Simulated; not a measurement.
A crystal relaxed with r2SCAN in a plane-wave code has space group P-4m2 (No. 115) and a = 3.550 Å, c = 10.055 Å.

```
atom  site       x       y       z
  As    2g  0.5000  0.0000  0.1162
  Xx    1b  0.5000  0.5000  0.0000
  Xx    2e  0.0000  0.0000  0.7688
  Sb    2g  0.5000  0.0000  0.6335
  Xx    1c  0.5000  0.5000  0.5000
```

With r2SCAN the valence top lies at Γ and the conduction bottom at Γ–Z (0.75 of the way from Γ), 0.79 eV higher; the smallest vertical gap, at Γ, is 0.81 eV. With HSE06 the valence top lies at Γ and the conduction bottom at Γ–Z (0.75 of the way from Γ), 1.28 eV higher; the smallest vertical gap, at Γ, is 1.31 eV. Meshes: r2SCAN 8×8×4, HSE06 4×4×2. r2SCAN's ε∞ is 10.2 along x and y, 10.3 along z.

**Question.** Which element is Xx?
A. Ga
B. In
C. B
D. Al

**Answer.** C. Xx is B: an ordered 8-atom cell of B₂SbAs on the zincblende lattice (P-4m2). As has 4 B at 2.12–2.13 Å; B has 4 As at 2.13 Å; B has 2 As at 2.12 Å and 2 Sb at 2.24 Å; Sb has 4 B at 2.23–2.24 Å; B has 4 Sb at 2.23 Å.

Spin-unpolarised throughout. Whether this structure exists isn't addressed.

Spin-orbit coupling is left out, which matters wherever the heavy atoms make up the band edges.

Where an edge lies off the special points, it is a point of the mesh or the k point where a search put PBE's edge or least direct gap, reused for the other functionals, whose own edges may lie a little apart.

The meshes of the hybrids are coarse, so their gaps aren't converged to the digits shown.

Cost: 7 timed runs behind this (inputs of 8 atoms) took 10 s to 1.7 min of wall time each (median 19 s), on 4 threads of AMD EPYC 7B13 (Zen 3). Of these: PBE band structure, 10 s; r2SCAN single point, 14 s; PBE relaxation, 17 s; r2SCAN relaxation, 19 s; HSE06 single point, 64 s. This isn't a like-for-like benchmark. The hosts were shared, and the program was a development build.
